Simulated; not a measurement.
# How the conductance of Cd/AlN/TiB2 changes with thickness, part 2 of 6

Aim: the conductance of Cd/AlN/TiB2 junctions as the barrier thickens. The lower electrode is Cd hcp(0001), the upper one TiB2 AlB2(0001); the barrier is AlN zinc blende(111) (whole bilayers). In the first transport cell, after relaxation, the nearest pair of electrode and barrier is Cd–N at 2.69 Å, at a slant, at the lower face and Ti–Al at 3.15 Å, at a slant, at the upper one. All share a net of side 3.03 Å, which strains the lower electrode by +0.0 %, the upper one by +0.0 % and the barrier by -2.6 %, against typed lattice constants near PBE's. The first steps treat the bulk electrodes alone.

PBE DFT, plane waves, PAW files (the session's first sound run).

So far: Set-up; Layer spacing of the electrode, 2 atoms, electrode Cd hcp(0001); Layer spacing of the electrode, 3 atoms, electrode TiB2 AlB2(0001).

**4. Relaxation**

System of this step: Cd/AlN/TiB2. The cell holds 16 atoms: 4 Cd, 3 N, 3 Al, 2 Ti and 4 B. Cell: a = 3.030 Å, b = 3.030 Å, c = 38.812 Å, α = 90.0°, β = 90.0°, γ = 120.0°. Vacuum lies along c.

The starting distances are typed guesses, too rough for a quantity that is exponential in distance. A short slab in vacuum serves: only the barrier and the layers next to it are taken over, and later cells can add or drop layers in the barrier's middle. The dipole correction removes the field that unlike faces would set up across the vacuum.

Contents of input.yaml:

```yaml
crystal:
  lattice:
    - [3.03, 0.0, 0.0]
    - [-1.515, 2.6240569735, 0.0]
    - [0.0, 0.0, 38.811920209]
  atoms:
    - { symbol: Cd, position: [0.33333333, 0.66666667, 0.2061222417] }
    - { symbol: Cd, position: [0.0, 0.0, 0.2795532904] }
    - { symbol: Cd, position: [0.33333333, 0.66666667, 0.352984339] }
    - { symbol: Cd, position: [0.0, 0.0, 0.4264153876] }
    - { symbol: "N", position: [0.33333333, 0.66666667, 0.460787662] }
    - { symbol: Al, position: [0.66666667, 0.33333333, 0.4774500093] }
    - { symbol: "N", position: [0.66666667, 0.33333333, 0.527437051] }
    - { symbol: Al, position: [0.0, 0.0, 0.5440993982] }
    - { symbol: "N", position: [0.0, 0.0, 0.5940864399] }
    - { symbol: Al, position: [0.33333333, 0.66666667, 0.6107487871] }
    - { symbol: Ti, position: [0.66666667, 0.33333333, 0.6690449756] }
    - { symbol: B, position: [0.0, 0.0, 0.7106559031] }
    - { symbol: B, position: [0.33333333, 0.66666667, 0.7106559031] }
    - { symbol: Ti, position: [0.66666667, 0.33333333, 0.7522668307] }
    - { symbol: B, position: [0.0, 0.0, 0.7938777583] }
    - { symbol: B, position: [0.33333333, 0.66666667, 0.7938777583] }
kpoints:
  mp_grid: { grid: [8, 8, 1] }
scf:
  occupations: { method: fermi_dirac, width: 0.1 }
  max_iter: 150
hamiltonian:
  xc: pbe
efield:
  axis: 3
  dipole_correction: true
relax:
  f_tol: 0.04
  max_steps: 60
output:
  forces: true
```

Run with:

```bash
dft run input.yaml --threads 4 --pin off --max-ram 12288MiB --backend cpu --events-out ev --progress --plain --runs-dir out
```

Numbers of over 12 decimals in the logs are rounded to 6 here.

Output:

```text
[...]
Crystal: 16 atoms, lattice volume = 308.589 Å³
Basis set: ecut = 420 eV, 5949 PW (Γ), exchange–correlation on 48×48×540 points (8 copies of the dense FFT grid, shifted against one another)
Bands: 86, of which v1, the nominal top of the filled ones, is band 70 counted from 1 (69 counted from 0)
Symmetry: 6 space group operations
[...]
k-points: 10 of 64 (time reversal used)
[...]
SCF iter   1: F=—  HF=-41412.842579 eV  |F-HF|=—  |Δ(HF+E_count)|=         —  Δρ=1.44e-2  dr2=8.85e1  ethr=1.77e-3  p=-0.044 e·Å  D=-2.58e-2 V/Å  ΔV_dip=1.00 eV  dr2_dipole=8.70e1  V_vac-E_F(+/−)=5.29/4.28 eV  ⟨swp⟩=11.3  Hψ=4260  notcnv=0  defer=7
efield: sawtooth ramp at fractional position 0.9500 (placed from the atoms, in the widest stretch of the axis that holds none; the zero of the levels goes with the place), width 0.1000; the density the first Hamiltonian is built on has a dipole p = -0.044 e·Å; the dipole correction subtracts the counter field D = -2.58e-2 V/Å, which shifts the + side's vacuum level by +1.00 eV against the − side's; the planar-averaged density in the ramp window peaks in size at 9.7e-5 e/Å³
[...]
SCF iter   2: F=—  HF=-41413.990634 eV  |F-HF|=—  |Δ(HF+E_count)|=    1.15e0  Δρ=3.22e-2  dr2=1.62e2  ethr=1.77e-3  p=-0.207 e·Å  D=-1.21e-1 V/Å  ΔV_dip=4.71 eV  dr2_dipole=1.37e2  V_vac-E_F(+/−)=7.91/3.19 eV  ⟨swp⟩=3.4  Hψ=1347  notcnv=0  defer=24
[...]
SCF iter  11: F=-41411.965166 eV  HF=-41411.965170 eV  |F-HF|=3.59e-6  |Δ(HF+E_count)|=   1.58e-6  Δρ=1.05e-5  dr2=2.89e-6  ethr=2.86e-8  p=-0.102 e·Å  D=-5.96e-2 V/Å  ΔV_dip=2.31 eV  dr2_dipole=1.05e-6  V_vac-E_F(+/−)=6.22/3.91 eV  ⟨swp⟩=3.9  Hψ=3176  notcnv=0
SCF 1 converged in 11 iterations: F = -41411.965166 eV  dr2 = 2.89e-6
[...]
relax step   1: F+E_penalty+E_count = -41411.96516593 eV  Δ(F+E_penalty+E_count) = +0.000e0 eV  max|allowed force component| = 6.824e0 eV/Å  Δτ_max = 0.0000 Å  (11 SCF iters, dr2 threshold 4.00e-5 eV, accepted)
[...]
SCF iter   1: F=—  HF=-41413.558649 eV  |F-HF|=—  |Δ(HF+E_count)|=         —  Δρ=6.09e-3  dr2=7.92e-1  ethr=5.63e-4  p=-0.102 e·Å  D=-5.96e-2 V/Å  ΔV_dip=2.31 eV  dr2_dipole=3.63e-2  V_vac-E_F(+/−)=6.24/3.93 eV  ⟨swp⟩=1.2  Hψ=3442  notcnv=0  defer=13
efield: sawtooth ramp at fractional position 0.9500 (handed on by an earlier solve), width 0.1000; the density the first Hamiltonian is built on has a dipole p = -0.102 e·Å; the dipole correction subtracts the counter field D = -5.96e-2 V/Å, which shifts the + side's vacuum level by +2.31 eV against the − side's; the planar-averaged density in the ramp window peaks in size at 7.2e-6 e/Å³
[...]
SCF iter   2: F=—  HF=-41413.491897 eV  |F-HF|=—  |Δ(HF+E_count)|=   6.68e-2  Δρ=3.53e-3  dr2=6.31e-2  ethr=5.63e-4  p=-0.103 e·Å  D=-6.03e-2 V/Å  ΔV_dip=2.34 eV  dr2_dipole=8.51e-4  V_vac-E_F(+/−)=6.19/3.85 eV  ⟨swp⟩=3.0  Hψ=1443  notcnv=0  defer=13
[...]
SCF iter   6: F=-41413.475064 eV  HF=-41413.475107 eV  |F-HF|=4.26e-5  |Δ(HF+E_count)|=   9.57e-6  Δρ=6.31e-5  dr2=3.99e-5  ethr=7.14e-8  p=-0.103 e·Å  D=-6.02e-2 V/Å  ΔV_dip=2.34 eV  dr2_dipole=8.21e-6  V_vac-E_F(+/−)=6.14/3.81 eV  ⟨swp⟩=3.2  Hψ=3336  notcnv=0
SCF 2 converged in 6 iterations: F = -41413.475064 eV  dr2 = 3.99e-5
relax step   2: F+E_penalty+E_count = -41413.47506419 eV  Δ(F+E_penalty+E_count) = -1.510e0 eV  max|allowed force component| = 3.197e0 eV/Å  Δτ_max = 0.1948 Å  (6 SCF iters, dr2 threshold 1.00e-4 eV, accepted)
[...]
SCF iter   6: F=-41414.030507 eV  HF=-41414.030527 eV  |F-HF|=2.01e-5  |Δ(HF+E_count)|=   2.95e-5  Δρ=4.51e-5  dr2=2.42e-5  ethr=7.14e-8  p=-0.102 e·Å  D=-5.96e-2 V/Å  ΔV_dip=2.31 eV  dr2_dipole=6.93e-7  V_vac-E_F(+/−)=6.01/3.70 eV  ⟨swp⟩=3.1  Hψ=3293  notcnv=0
SCF 3 converged in 6 iterations: F = -41414.030507 eV  dr2 = 2.42e-5
[...]
relax step   3: F+E_penalty+E_count = -41414.03050704 eV  Δ(F+E_penalty+E_count) = -5.554e-1 eV  max|allowed force component| = 7.456e-1 eV/Å  Δτ_max = 0.1947 Å  (6 SCF iters, dr2 threshold 1.00e-4 eV, accepted)
[...]
relax step   4: F+E_penalty+E_count = -41414.20139718 eV  Δ(F+E_penalty+E_count) = -1.709e-1 eV  max|allowed force component| = 2.801e-1 eV/Å  Δτ_max = 0.1948 Å  (7 SCF iters, dr2 threshold 3.47e-5 eV, accepted)
[...]
relax step   5: F+E_penalty+E_count = -41414.27957988 eV  Δ(F+E_penalty+E_count) = -7.818e-2 eV  max|allowed force component| = 1.923e-1 eV/Å  Δτ_max = 0.1935 Å  (7 SCF iters, dr2 threshold 4.90e-6 eV, accepted)
[...]
relax step   6: F+E_penalty+E_count = -41414.31079018 eV  Δ(F+E_penalty+E_count) = -3.121e-2 eV  max|allowed force component| = 1.251e-1 eV/Å  Δτ_max = 0.1969 Å  (7 SCF iters, dr2 threshold 5.22e-6 eV, accepted)
[...]
relax step   7: F+E_penalty+E_count = -41414.32891999 eV  Δ(F+E_penalty+E_count) = -1.813e-2 eV  max|allowed force component| = 4.852e-2 eV/Å  Δτ_max = 0.1922 Å  (7 SCF iters, dr2 threshold 6.63e-6 eV, accepted)
[...]
relax step   8: F+E_penalty+E_count = -41414.33309619 eV  Δ(F+E_penalty+E_count) = -4.176e-3 eV  max|allowed force component| = 1.822e-2 eV/Å  Δτ_max = 0.1053 Å  (9 SCF iters, accepted)
SCF iter   1: F=—  HF=-41414.334302 eV  |F-HF|=—  |Δ(HF+E_count)|=         —  Δρ=1.10e-3  dr2=2.08e-2  ethr=1.30e-4  p=-0.096 e·Å  D=-5.60e-2 V/Å  ΔV_dip=2.17 eV  dr2_dipole=5.59e-3  V_vac-E_F(+/−)=5.97/3.80 eV  ⟨swp⟩=4.1  Hψ=1894  notcnv=0  defer=27
[...]
SCF iter   8: F=-41414.333569 eV  HF=-41414.333569 eV  |F-HF|=3.69e-8  |Δ(HF+E_count)|=   5.48e-8  Δρ=2.29e-6  dr2=6.36e-8  ethr=7.14e-11  p=-0.096 e·Å  D=-5.61e-2 V/Å  ΔV_dip=2.18 eV  dr2_dipole=1.53e-9  V_vac-E_F(+/−)=5.97/3.79 eV  ⟨swp⟩=5.1  Hψ=3173  notcnv=0
[...]
SCF 9 converged in 8 iterations: F = -41414.333569 eV  dr2 = 6.36e-8
relax step   9: F+E_penalty+E_count = -41414.33356921 eV  Δ(F+E_penalty+E_count) = -4.730e-4 eV  max|allowed force component| = 2.000e-2 eV/Å  Δτ_max = 0.0448 Å  (8 SCF iters, accepted)
SCF converged after 8 iterations
Free energy (F): -41414.333569 eV
[...]
Internal energy: -41414.182431 eV  (E = F + TS)
E sigma→0 (E₀):  -41414.258000 eV
Entropy (-TS):   -0.151138 eV (-9.446 meV/atom)
Fermi energy:    6.554754 eV
Dipole field:    D = -0.056189 V/Å  (p = -0.095824 e·Å, saw-weighted, corrected)
Work function:   Φ+ = 5.9717 eV   Φ− = 3.7904 eV
Levels:          The Fermi level and band energies are counted from a zero that moves with the ramp; work functions are not
Vacuum region:   at the solve's end the planar-averaged density reaches 4.82e-5 e/Å³ inside the ramp window [0.9242, 0.0758] (bound 1e-5 e/Å³)
[...]
--- Forces (eV/Å), atoms counted from 1 ---
  atom   1  Cd     0.00000000     0.00000000    -0.00088823
  atom   2  Cd     0.00000000    -0.00000000    -0.00132262
  atom   3  Cd     0.00000000     0.00000000     0.00178809
  atom   4  Cd     0.00000000    -0.00000000    -0.00033280
  atom   5  N      0.00000000    -0.00000000    -0.01183816
  atom   6  Al     0.00000000    -0.00000000     0.00864893
  atom   7  N      0.00000000     0.00000000    -0.00882783
  atom   8  Al     0.00000000    -0.00000000     0.02001743
  atom   9  N      0.00000000     0.00000000    -0.01398634
  atom  10  Al     0.00000000    -0.00000000     0.00445731
  atom  11  Ti     0.00000000     0.00000000    -0.00019997
  atom  12  B     -0.00000000     0.00000000     0.00244150
  atom  13  B      0.00000000    -0.00000000     0.00144307
  atom  14  Ti     0.00000000     0.00000000    -0.00090502
  atom  15  B      0.00000000     0.00000000     0.00093886
  atom  16  B      0.00000000    -0.00000000    -0.00117239
  max |Σ_I F_I| component: 2.62e-4 eV/Å
--- Relaxed structure (9 steps of the walk, 9 accepted, 0 SCFs on fresh bases) ---
  F+E_penalty+E_count = -41414.33356921 eV   max|allowed force component| = 2.000e-2 eV/Å
  atoms:
    - { symbol: Cd, position: [0.333333, 0.666667, 0.185047] }
    - { symbol: Cd, position: [-6.011194370530511e-17, -1.440575547942257e-17, 0.262743] }
    - { symbol: Cd, position: [0.333333, 0.666667, 0.336204] }
    - { symbol: Cd, position: [-5.995849608428618e-17, -1.4098860237384716e-17, 0.410166] }
    - { symbol: N, position: [0.333333, 0.666667, 0.462867] }
    - { symbol: Al, position: [0.666667, 0.333333, 0.479710] }
    - { symbol: N, position: [0.666667, 0.333333, 0.528990] }
    - { symbol: Al, position: [-5.503529837409257e-17, -4.252464816997494e-18, 0.545838] }
    - { symbol: N, position: [-5.524023633121447e-17, -4.66234073124129e-18, 0.595076] }
    - { symbol: Al, position: [0.333333, 0.666667, 0.613297] }
    - { symbol: Ti, position: [0.666667, 0.333333, 0.680774] }
    - { symbol: B, position: [-5.282699487875684e-17, 1.641421736739564e-19, 0.720463] }
    - { symbol: B, position: [0.333333, 0.666667, 0.720821] }
    - { symbol: Ti, position: [0.666667, 0.333333, 0.763623] }
    - { symbol: B, position: [-5.3246811980090266e-17, -6.754920289928934e-19, 0.802151] }
    - { symbol: B, position: [0.333333, 0.666667, 0.802292] }
```

Run time: 51 s. Hardware: 4 threads of Arm Neoverse V2, shared host; peak memory 0.94 GiB.

Relaxation path:

```csv
step,energy less that of the first step (eV),largest force component (eV/Å)
1,0.0000,6.8242
2,-1.5099,3.1966
3,-2.0653,0.7456
4,-2.2362,0.2801
5,-2.3144,0.1923
6,-2.3456,0.1251
7,-2.3638,0.0485
8,-2.3679,0.0182
9,-2.3684,0.0200
```

The run keeps the 6 symmetry operations that it works with, so distortions that break them were not tested.

The atoms that moved most (Å):

```csv
atom,dx,dy,dz,length
Cd1,0.000,0.000,-0.818,0.818
Cd2,0.000,0.000,-0.652,0.652
Cd3,0.000,0.000,-0.651,0.651
Cd4,0.000,0.000,-0.631,0.631
Ti11,0.000,0.000,0.455,0.455
Ti14,0.000,0.000,0.441,0.441
B13,0.000,0.000,0.395,0.395
B12,0.000,0.000,0.381,0.381
```

This step gave:

| Item | Value |
| --- | --- |
| free energy | -41414.3336 eV |
| Fermi energy | 6.555 eV |

The largest force component on a free atom ends at 0.020 eV/Å. At one or more of this run's solves the program warned of density in the dipole ramp over its bound, where dipole, forces and levels can be off.

[end of part 2 of 6]

[Logs are printed without paths, hosts, clocks, repeated set-up lines and the standing remarks that a program may print on its own settings, such as how far it seeks lower states.]

[Hosts, paths, dates, database ids (printed as entryN), source tags and the programs' standing remarks are cut or masked in the printed files.]
